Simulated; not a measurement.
Equation of state of beryllium, fcc

Theory: DFT, RPBE, plane waves (420 eV) with PAW, scalar-relativistic. The PAW files were generated under PBE, with cores re-solved for the functional.

The cell is scaled uniformly from the relaxed one, with fractional coordinates and shape fixed. Energies are extrapolated to zero smearing, pressures are those at the given smearing. Magnetic state: spin not included.

| V (Å³/atom) | E − E₀ (meV/atom) | P (GPa) |
| --- | --- | --- |
| 7.124 | 49.6 | 18.17 |
| 7.448 | 20.5 | 10.99 |
| 7.772 | 4.7 | 5.00 |
| 8.096 | 0.0 | -0.03 |
| 8.419 | 4.7 | -4.25 |
| 8.743 | 17.4 | -7.77 |
| 9.067 | 36.5 | -10.72 |

Q: Fit a third-order Birch-Murnaghan equation.

A: V₀ = 8.08 Å³/atom, B₀ = 116 GPa, B₀′ = 3.3.

Cost: 7 timed runs behind this (RPBE equation of state) took 0.57 to 0.84 s of wall time each (median 0.64 s), on 2 threads of Arm Neoverse V1. The hosts were shared with other jobs. The program was a development build.
